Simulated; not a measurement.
**MnO: settings compared**

input.yaml:

```yaml
crystal:
  lattice:
    - [4.54078937, 2.27039469, 2.27039469]
    - [2.27039469, 4.54078937, 2.27039469]
    - [2.27039469, 2.27039469, 4.54078937]
  atoms:
    - { symbol: Mn, position: [0.0, 0.0, 0.0], spin: 4.2 }
    - { symbol: Mn, position: [0.5, 0.5, 0.5], spin: -4.2 }
    - { symbol: O, position: [0.25, 0.25, 0.25] }
    - { symbol: O, position: [0.75, 0.75, 0.75] }
kpoints:
  mp_grid: { grid: [7, 7, 7], shift: [0, 0, 0] }
magnetization:
  spin_polarized: true
scf:
  occupations: { method: fermi_dirac }
hamiltonian:
  pseudopotentials: { kind: paw }
  xc: pbe
  hubbard:
    projectors: all-electron-ortho-atomic
    sites: [{ species: Mn, l: d, u_eff: 1.64 }]
basis:
  ecutwfc: 420
output:
  forces: true
  stress: true
  eigenvalues: true
relax:
  max_steps: 40
  cell: {}
```

The command:

```bash
dft run input.yaml --threads 1 --pin off --max-ram 2560MiB --backend cpu --events-out ev --progress --plain --runs-dir out
```

Origin of the cell: a known structure type with other elements, at an estimated volume, so it need not be a known compound.

The smearing width isn't typed, so it takes its default of 0.1 eV.

Output of this run (shortened):

```
basis.fft_grid_basis auto: the FFT boxes are laid along the combinations [[1, 0, -1], [0, 1, -1], [0, 0, 1]] of the cell's own vectors, 3.211, 3.211 and 5.561 Å long. The dense box has 24×24×40 points. […]
Mn: projections on atomic orbitals take those of the free atom [Ne] 3s2 3p6 3d5 4s2, of charge +0.00 (hamiltonian.pseudopotentials.projection_atoms); the dataset's partial waves leave at most […]
O: projections on atomic orbitals take those of the free atom [He] 2s2 2p4, of charge +0.00 (hamiltonian.pseudopotentials.projection_atoms); the dataset's partial waves leave at most 1.9e-8 o […]
Pseudopotentials: kind: paw
Pseudopotential: Mn, paw, valence charge 15, recommended cutoff 420 eV (normal), Mn.paw
Pseudopotential: O, paw, valence charge 6, recommended cutoff 420 eV (normal), O.paw
Functional definition: PBE
  exchange = pbe_x(kappa = kappa, mu = beta*pi^2/3)
  correlation = pbe_c(beta = beta)
Crystal: 4 atoms, lattice volume = 46.813 Å³
Basis set: ecut = 420 eV, 923 PW (Γ), FFT grids on a1−a3, a2−a3, a3, exchange–correlation on 48×48×80 points (8 copies of the dense FFT grid, shifted against one another)
Bands: 31, of which v1, the nominal top of the filled ones, is band 21 counted from 1 (20 counted from 0)
[… 10 lines left out …]
Starting moments: Σ|m| = 8.4 μB on 2 of 4 sites
Starting magnetic order: antiferromagnet; a translation exchanges its spin sublattices: spin-degenerate at every k-point
Functional: x = pbe(κ = 0.804, μ = 0.219515), c = pbe(β = 0.066725)
SCF iter   1: F=—  HF=-8935.698827 eV  Δρ=1.28e-1  dr2=2.60e1  dr2_m=5.07e-1  M=0.000 μB ∫|m|=8.158 μB  defer=1
SCF iter   2: F=—  HF=-8932.943781 eV  Δρ=6.96e-2  dr2=5.79e0  dr2_m=7.03e-1  M=0.000 μB ∫|m|=9.324 μB  defer=43
SCF iter   3: F=—  HF=-8931.869143 eV  Δρ=2.07e-2  dr2=7.95e-1  dr2_m=1.65e-2  M=0.000 μB ∫|m|=9.366 μB  defer=149
SCF iter   4: F=—  HF=-8931.965676 eV  Δρ=2.29e-2  dr2=7.44e-1  dr2_m=2.41e-3  M=0.000 μB ∫|m|=9.242 μB  defer=135
SCF iter   5: F=—  HF=-8931.921536 eV  Δρ=1.13e-2  dr2=2.29e-1  dr2_m=1.11e-3  M=0.000 μB ∫|m|=9.355 μB  defer=119
[… 6 lines left out …]
SCF iter  12: F=—  HF=-8931.935634 eV  Δρ=1.46e-4  dr2=1.69e-6  dr2_m=8.55e-6  M=0.000 μB ∫|m|=9.354 μB  defer=148
SCF iter  13: F=—  HF=-8931.936281 eV  Δρ=7.50e-5  dr2=3.65e-7  dr2_m=2.18e-6  M=0.000 μB ∫|m|=9.357 μB  defer=148
SCF iter  14: F=—  HF=-8931.936282 eV  Δρ=2.09e-5  dr2=2.19e-7  dr2_m=1.40e-7  M=0.000 μB ∫|m|=9.357 μB
SCF iter  15: F=-8931.936282 eV  HF=-8931.936282 eV  Δρ=5.28e-6  dr2=2.41e-8  dr2_m=1.23e-10  M=0.000 μB ∫|m|=9.357 μB
SCF iter  16: F=-8931.936282 eV  HF=-8931.936282 eV  Δρ=1.37e-6  dr2=3.12e-9  dr2_m=1.84e-10  M=0.000 μB ∫|m|=9.357 μB
relax step   1: F+E_penalty+E_count = -8931.936282 eV  Δ(F+E_penalty+E_count) = +0.000e0 eV  max|allowed force component| = 0.0 eV/Å  Δτ_max = 0.0000 Å  P = -5.893 GPa  Ω = 46.813 Å³  (16 SCF […]
relax step   2: F+E_penalty+E_count = -8931.987626 eV  Δ(F+E_penalty+E_count) = -5.134e-2 eV  max|allowed force component| = 0.0 eV/Å  Δτ_max = 0.0000 Å  P = -1.496 GPa  Ω = 45.193 Å³  energy […]
relax step   3: F+E_penalty+E_count = -8931.991927 eV  Δ(F+E_penalty+E_count) = -4.302e-3 eV  max|allowed force component| = 0.0 eV/Å  Δτ_max = 0.0000 Å  P = +0.255 GPa  Ω = 44.675 Å³  energy […]
relax step   4: F+E_penalty+E_count = -8931.991747 eV  Δ(F+E_penalty+E_count) = +1.803e-4 eV  max|allowed force component| = 0.0 eV/Å  Δτ_max = 0.0000 Å  P = -0.002 GPa  Ω = 44.747 Å³  energy […]
relax step   5: F+E_penalty+E_count = -8931.985762 eV  Δ(F+E_penalty+E_count) = +5.986e-3 eV  max|allowed force component| = 0.0 eV/Å  Δτ_max = 0.0000 Å  P = -0.211 GPa  Ω = 44.747 Å³  stress off target by 2.89e-1 GPa […]
relax step   6: F+E_penalty+E_count = -8931.986080 eV  Δ(F+E_penalty+E_count) = -3.188e-4 eV  max|allowed force component| = 0.0 eV/Å  Δτ_max = 0.0000 Å  P = +0.006 GPa  Ω = 44.678 Å³  energy […]
relax step   7: F+E_penalty+E_count = -8931.985809 eV  Δ(F+E_penalty+E_count) = +2.711e-4 eV  max|allowed force component| = 0.0 eV/Å  Δτ_max = 0.0000 Å  P = +0.001 GPa  Ω = 44.678 Å³  stress off target by 1.21e-3 GPa […]
SCF 1 converged in 13 iterations: F = -8931.985809 eV  dr2 = 3.48e-10
a single-point calculation of the run's input, under the relaxation's own `scf.mixing.negative_modes` where the relaxation goes by `scf.lower_state_search: light` itself or types `scf.max_ite […]
SCF converged after 5 iterations
Magnetization: 0.0000 μB (21.0000 up, 21.0000 down)
Absolute magnetization: 9.2874 μB (∫|ρ↑−ρ↓|, with the PAW one-centre terms)
Spin contamination: 4.8566 ħ² per cell (⟨S²⟩ above its minimum at these occupations)
Per-site moments (μB) at R_I (Å): [(4.170989, 0.922256), (-4.170989, 0.922256), (1.977e-16, 0.922256), (-1.591e-16, 0.922256)]
Free energy (F): -8931.985809 eV
Harris-Foulkes:  -8931.985809 eV  (|F-HF|=1.27e-11)
Internal energy: -8931.985698 eV  (E = F + TS)
E sigma→0 (E₀):  -8931.985754 eV
Entropy (-TS):   -0.000111 eV (-0.028 meV/atom)
Fermi energy:    12.714109 eV
--- Per-component energies (eV) ---
  E_band       = -513.564411
  E_kinetic    = 946.783415
  E_local      = -4501.267271  (includes V_loc(G=0)·N_el)
  E_nonlocal   = 605.889199
  E_hartree    = 1803.351966
  E_xc         = -368.828361
  E_vxc        = -471.092634  (∫ρ·V_xc dr)
  E_hubbard    = 0.601619  (on-site DFT+U / exact-exchange correction)
  E_vhub       = -7.521930  (the Hubbard potential's part of the band-sum identity)
  E_paw        = -2932.366056  (= ΣΔE_a)
  E_vpaw       = -693.063799  (= ΣTr[D̂ρ^β])
  E_aug_tail   = 0.004830  (compensation charges beyond the density's cutoff)
  E_ewald      = -4486.155039
  E_smearing   = -0.000111  (= −TS)
  Σ components = -8931.985809   (vs F -8931.985809, Δ=0.00e0)
--- Forces (eV/Å), atoms counted from 1 ---
  atom   1  Mn     0.000000     0.000000    -0.000000
  atom   2  Mn     0.000000     0.000000    -0.000000
  atom   3  O      0.000000     0.000000     0.000000
  atom   4  O     -0.000000    -0.000000    -0.000000
  max |Σ_I F_I| component: 0.0 eV/Å
--- Stress (GPa, compression-positive) ---
        0.000788       0.000208       0.000208
        0.000208       0.000788       0.000208
        0.000208       0.000208       0.000788
  P = ⅓ Tr σ = 0.0008 GPa (0.008 kbar)
--- Relaxed structure (5 steps of the walk, 5 accepted, 2 SCFs on fresh bases) ---
  F+E_penalty+E_count = -8931.985809 eV   max|allowed force component| = 0.0 eV/Å   (the final SCF, on the basis selected at the relaxed cell)
  cell:  # Å, volume = 44.6780 Å³
    - [4.427528, 2.170175, 2.170175]
    - [2.170175, 4.427528, 2.170175]
    - [2.170175, 2.170175, 4.427528]
  atoms:
    - { symbol: Mn, position: [0.0, 0.0, 0.0] }
    - { symbol: Mn, position: [0.5, 0.5, 0.5] }
    - { symbol: O, position: [0.25, 0.25, 0.250000] }
    - { symbol: O, position: [0.75, 0.75, 0.750000] }
```

The same input was run again with these changes:

1. `basis.xc_grid` default → 3; `scf.occupations.method` fermi_dirac → cold; `scf.occupations.width` default → 0.005
2. `scf.occupations.method` fermi_dirac → methfessel_paxton; `scf.occupations.width` default → 0.01
3. `hamiltonian.xc` pbe → lda; `scf.occupations.width` default → 0.025
4. `scf.eigensolver.kind` default → davidson; `kpoints.mp_grid.grid` [7, 7, 7] → [6, 6, 6]

```csv
run,end,SCF iterations,volume (Å³/atom),max force component (eV/Å),moment (μB),ΔE(σ→0) (meV/atom)
base,converged,60,11.17,0.000,0.00,0
1,converged,57,11.17,0.000,0.00,-0.02
2,converged,57,11.17,0.000,0.00,-0.01
3,converged,65,10.24,0.000,0.00,–
4,converged,53,11.17,0.000,0.00,0.22
```

Energies are compared only where functional, datasets, charge and starting cell are the same.

Caveats of the base run: one start, so the magnetic state may not be the lowest; the end state was compared with a single point and may differ; the relaxation held the start's symmetry, so the end may be a saddle point.

The base run took 37 s of wall time on 1 CPU thread(s) of a shared host, from the program's own first density.
